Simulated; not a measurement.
input.yaml

```yaml
crystal:
  lattice:
    - [2.471523226, 0.0, 0.0]
    - [-1.235761613, 2.1404018997, 0.0]
    - [0.0, 0.0, 4.0271144694]
  atoms:
    - { symbol: Co, position: [0.3333333333, 0.6666666667, 0.25], spin: 1.891 }
    - { symbol: Co, position: [0.6666666667, 0.3333333333, 0.75], spin: 1.891 }
hamiltonian:
  xc: r2scan
  pseudopotentials:
    kind: paw
    paw:
      Co: "pseudopotentials/Co.paw"
basis:
  ecutwfc: 500
  fft_grid_basis: typed
kpoints:
  mp_grid: { grid: [15, 15, 8], shift: [0, 0, 0] }
magnetization:
  spin_polarized: true
scf:
  occupations: { method: gaussian, width: 0.3 }
  lower_state_search: "off"
output:
  stress: true
  write_density: true
  write_potential: true
  elf: true
  volumetric_format: npy
```

Output

```
Engine: dft, x86_64-unknown-linux-gnu
Pseudopotentials: kind: paw
Pseudopotential: Co, paw, valence charge 17, recommended cutoff 500 eV (meta_gga) 
Functional definition: r2SCAN
  parameter k0 = 0.174
  parameter k1 = 0.065
  parameter a1 = 4.9479
  exchange = r2scan_x(k0 = k0, k1 = k1, a1 = a1)
  correlation = r2scan_c
Crystal: 2 atoms, lattice volume = 21.304 Å³
Basis set: ecut = 500 eV, 549 PW (Γ), exchange–correlation on 80×80×120 points (64 copies of the dense FFT grid, shifted against one another)
Bands: 23, of which v1, the nominal top of the filled ones, is band 17 counted from 1 (16 counted from 0)
Symmetry: 24 space group operations
Space group: P63/mmc (ITA 194), of the structure as read, at distance tolerance 2.8e-5 Å
Magnetic group: BNS 194.263 (UNI 1493), of the structure as read, at distance tolerance 2.8e-5 Å
k-points: 135 of 1800
Non-local potential: Co, projectors of the file, l = 0: 3, l = 1: 2, l = 2: 3, l = 3: 1
PAW form: soft (Blöchl's): semilocal exchange-correlation on the pseudo side does not see the compensation charge
PAW frozen core: Co, regenerated for the run's functional (the file was generated under x = pbe(κ = 0.804, μ = 0.2195149727645171), c = pbe(β = 0.06672455060314922))
PAW one-centre angular grid: Co, 590 points (default); XC on 160 Gauss nodes
Initial density: superposition of atomic densities (chi_scale 0.1, normalization cell)
Starting moments: Σ|m| = 3.782 μB on 2 of 2 sites
Initial wavefunctions: pseudopotential atomic-orbital guess
Functional: x = r2scan, c = r2scan; τ floored in thin density (d = 2e-4 eV/Å³)
iter 1 solved again at ethr=5.54e-4 eV; its pass at ethr=3.10e-3 eV (dr2=1.89e-1 eV) is discarded
SCF iter   1: F=-10262.850651 eV  HF=-10262.524353 eV  |F-HF|=3.26e-1  |Δ(HF+E_count)|=         —  Δρ=5.57e-2 (↑2.24e-2 ↓5.57e-2)  dr2=1.88e-1  dr2_τ=7.62e-2  dr2_m=2.76e-1  M=3.447 μB ∫|m|=3.554 μB  β_m=1.00  ethr=5.54e-4  ⟨swp⟩=1.0  Hψ=32769  notcnv=0
SCF iter   2: F=-10263.038877 eV  HF=-10262.841324 eV  |F-HF|=1.98e-1  |Δ(HF+E_count)|=   3.17e-1  Δρ=1.80e-2 (↑8.66e-3 ↓1.80e-2)  dr2=2.11e-2  dr2_τ=2.54e-3  dr2_m=3.14e-2  M=3.378 μB ∫|m|=3.757 μB  β_m=1.00  ethr=5.53e-4  ⟨swp⟩=2.0  Hψ=11338  notcnv=0  κ⁻¹=1.0e0(r=1)
SCF iter   3: F=-10263.065491 eV  HF=-10262.923696 eV  |F-HF|=1.42e-1  |Δ(HF+E_count)|=   8.24e-2  Δρ=9.25e-3 (↑4.96e-3 ↓9.25e-3)  dr2=7.67e-3  dr2_τ=2.30e-4  dr2_m=8.17e-3  M=3.381 μB ∫|m|=3.865 μB  β_m=1.00  ethr=6.21e-5  ⟨swp⟩=2.0  Hψ=11604  notcnv=0  κ⁻¹=6.4e-3(r=2)
SCF iter   4: F=-10263.076284 eV  HF=-10262.991865 eV  |F-HF|=8.44e-2  |Δ(HF+E_count)|=   6.82e-2  Δρ=8.17e-3 (↑8.17e-3 ↓1.29e-3)  dr2=8.39e-3  dr2_τ=3.88e-5  dr2_m=2.61e-3  M=3.388 μB ∫|m|=3.926 μB  β_m=1.00  ethr=2.26e-5  ⟨swp⟩=2.0  Hψ=12875  notcnv=0  defer=2  κ⁻¹=4.5e-4(r=3)
...
SCF iter  13: F=-10263.087784 eV  HF=-10263.087783 eV  |F-HF|=8.21e-7  |Δ(HF+E_count)|=   2.60e-5  Δρ=3.34e-5 (↑1.89e-5 ↓3.34e-5)  dr2=1.16e-7  dr2_τ=2.71e-9  dr2_m=5.00e-8  M=3.475 μB ∫|m|=4.100 μB  β_m=1.20  ethr=1.29e-9  ⟨swp⟩=2.0  Hψ=10854  notcnv=0  defer=6  κ⁻¹=2.5e-5(r=6)
SCF iter  14: F=-10263.087784 eV  HF=-10263.087784 eV  |F-HF|=2.84e-7  |Δ(HF+E_count)|=   7.67e-7  Δρ=1.38e-5 (↑1.09e-5 ↓1.38e-5)  dr2=1.65e-8  dr2_τ=6.40e-10  dr2_m=2.93e-9  M=3.475 μB ∫|m|=4.100 μB  β_m=1.20  ethr=2.94e-10  ⟨swp⟩=9.3  Hψ=38194  notcnv=0  κ⁻¹=2.1e-5(r=7)
SCF iter  15: F=-10263.087784 eV  HF=-10263.087784 eV  |F-HF|=9.84e-8  |Δ(HF+E_count)|=   2.98e-7  Δρ=4.42e-6 (↑2.81e-6 ↓4.42e-6)  dr2=4.35e-9  dr2_τ=8.42e-11  dr2_m=2.63e-10  M=3.475 μB ∫|m|=4.100 μB  β_m=1.20  ethr=4.85e-11  ⟨swp⟩=8.4  Hψ=40553  notcnv=0  κ⁻¹=6.3e-6(r=8)
SCF iter  16: F=-10263.087784 eV  HF=-10263.087784 eV  |F-HF|=4.78e-8  |Δ(HF+E_count)|=   4.87e-8  Δρ=4.55e-6 (↑4.55e-6 ↓3.75e-6)  dr2=2.58e-10  dr2_τ=3.46e-11  dr2_m=3.09e-9  M=3.475 μB ∫|m|=4.100 μB  β_m=1.20  ethr=1.28e-11  ⟨swp⟩=7.6  Hψ=36327  notcnv=0  κ⁻¹=2.9e-6(r=8)
SCF iter  17: F=-10263.087784 eV  HF=-10263.087784 eV  |F-HF|=1.54e-9  |Δ(HF+E_count)|=   6.36e-8  Δρ=1.60e-6 (↑1.02e-6 ↓1.60e-6)  dr2=7.19e-11  dr2_τ=6.80e-12  dr2_m=3.20e-10  M=3.475 μB ∫|m|=4.100 μB  ethr=1.00e-12  ⟨swp⟩=7.1  Hψ=33990  notcnv=0
SCF 1 converged in 17 iterations: F = -10263.087784 eV  dr2 = 7.19e-11
this state was not tested for a lower state beside it, because the mixer in use, unlike msr1, does not test its closes by its own steps (another_mixer; see scf.mixing.algorithm and scf.lower_state_search)
SCF converged after 17 iterations
Magnetization: 3.4747 μB (18.7374 up, 15.2626 down)
Absolute magnetization: 4.1038 μB (∫|ρ↑−ρ↓|, with the PAW one-centre terms)
Spin contamination: 0.1354 ħ² per cell (⟨S²⟩ above its minimum at these occupations)
Per-site moments (μB) at R_I (Å): [(1.8745389077626795, 1.018010812546005), (1.8745389077626804, 1.018010812546005)]
Free energy (F): -10263.087784 eV
Harris-Foulkes:  -10263.087784 eV  (|F-HF|=1.54e-9)
Internal energy: -10263.012951 eV  (E = F + TS)
E sigma→0 (E₀):  -10263.050368 eV
Entropy (-TS):   -0.074833 eV (-37.417 meV/atom)
Fermi energy:    19.181861 eV
--- Per-component energies (eV) ---
  E_band       = -524.935994
  E_kinetic    = 909.086703
  E_local      = -5615.272331  (includes V_loc(G=0)·N_el)
  E_nonlocal   = 912.088900
  E_hartree    = 2357.396950
  E_xc         = -315.648874
  E_vxc        = -460.464101  (∫ρ·V_xc dr)
  E_paw        = -3047.508549  (= ΣΔE_a)
  E_vpaw       = -1014.653829  (= ΣTr[D̂ρ^β])
  E_aug_tail   = 0.000074  (compensation charges beyond the density's cutoff)
  E_vtau       = 29.485495  (kinetic-family band-sum trace: ∫τ·v_τ [+ j·A + Jᵃ·Aᵃ] dr)
  E_ewald      = -5462.565411
  E_core_change = -0.590412  (= ΣΔE_core)
  E_smearing   = -0.074833  (= −TS)
  E_closure    = 0.000000  (closes the sum)
  Σ components = -10263.087784   (vs F -10263.087784, Δ=0.00e0)
--- Stress (GPa, compression-positive) ---
       -0.540659       0.000000       0.000000
        0.000000      -0.540659      -0.000000
        0.000000      -0.000000      -0.611995
  P = ⅓ Tr σ = -0.5644 GPa (-5.644 kbar)
--- Band table (eV; the first three rows and the last of 270) ---
  k-point 0 ↑: bands = ["-81.2009", "-81.1439", "-43.1553", "-42.8491", "-42.8491", "-42.8141", "-42.8007", "-42.8007", "9.5926", "13.2703", "15.7313", "15.7818", "15.7818", "16.0902", "16.0902", "16.4445", "16.4445", "17.5512", "17.5512", "18.7492", "25.3513", "41.8430", "44.5319"]
  k-point 1 ↑: bands = ["-81.1987", "-81.1460", "-43.1425", "-42.8473", "-42.8473", "-42.8273", "-42.8025", "-42.8025", "9.7564", "13.2511", "15.6922", "15.7400", "15.7400", "16.0480", "16.0480", "16.5420", "16.5420", "17.5420", "17.5420", "18.0777", "26.3277", "41.7737", "43.7518"]
  k-point 2 ↑: bands = ["-81.1926", "-81.1522", "-43.1060", "-42.8648", "-42.8420", "-42.8420", "-42.8078", "-42.8078", "10.2357", "13.1282", "15.5910", "15.6787", "15.6787", "15.9417", "15.9417", "16.7613", "16.7613", "16.8212", "17.5007", "17.5007", "28.5536", "40.5343", "42.1852"]
  k-point 134 ↓: bands = ["-78.1173", "-78.1173", "-40.1225", "-40.1225", "-40.0430", "-40.0430", "-39.8770", "-39.8770", "16.2423", "16.2423", "16.4415", "16.4415", "17.1090", "17.1090", "19.0967", "19.0967", "20.4749", "20.4749", "25.6040", "25.6040", "27.3824", "27.3824", "29.9645"]
```

Launched by

```sh
dft run input.yaml --threads 1 --pin off --max-ram 3584MiB --backend cpu --events-out ev --progress --plain --runs-dir out
```

On 1 thread of Intel(R) Xeon(R) Platinum 8259CL CPU @ 2.50GHz (Skylake/Cascade Lake) (shared host) this took about 52 s of wall time and 47 s of CPU time.
